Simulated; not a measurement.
The calculation used DFT PBE, scalar-relativistic, plane waves, PAW. Settings: cutoff 420 eV, Γ-centred meshes spaced at most about 0.3 Å⁻¹, and about 0.25 Å⁻¹ or finer for metals (2π included), Gaussian smearing. No spin polarisation.

Temperature and zero-point effects are left out.

Question: Order these relaxed structures of ZrF by energy, lowest first, with the energy over the lowest of them.
1.

```xyz
4
Lattice="3.3946 0.0000 0.0000 0.0000 3.3946 0.0000 0.0000 0.0000 5.3996" Properties=species:S:1:pos:R:3 pbc="T T T"
Zr    0.0000    1.6973    1.0742
Zr    1.6973    0.0000    4.3254
F     0.0000    0.0000    2.6998
F     1.6973    1.6973    2.6998
```

2.

```xyz
2
Lattice="1.3688 -3.0568 0.0000 1.3688 3.0568 0.0000 0.0000 0.0000 3.8904" Properties=species:S:1:pos:R:3 pbc="T T T"
Zr    1.3688    0.0000    1.9452
F     0.0000    0.0000    0.0000
```

3.

```xyz
4
Lattice="3.7821 0.0000 0.0000 0.0000 3.7821 0.0000 0.0000 0.0000 4.6167" Properties=species:S:1:pos:R:3 pbc="T T T"
Zr    0.0000    1.8911    0.0000
Zr    1.8911    0.0000    2.3084
F     1.8911    1.8911    1.1542
F     1.8911    1.8911    3.4625
```

Answer: 1 (0 meV/atom), 3 (337 meV/atom), 2 (494 meV/atom). Forms: cell 1 litharge type, P4/nmm; cell 3 cooperite type, P4_2/mmc; cell 2 Cmmm. Counting F atoms around Zr (those within 1.25 times the shortest such distance or 1.15 times the sum of covalent radii): cell 1 has Zr 4; cell 3 has Zr 4; cell 2 has Zr 4. All come from invented guesses.

In Cmmm an odd number of electrons in the primitive cell allows no gap without spin; a larger cell or a magnetic state could open one. A magnetic state wasn't ruled out in cells without spin, among them Cmmm. Cells relaxed within their symmetry can be saddle points. Some candidate types were left out of the draw beforehand, so a known form may be missing.
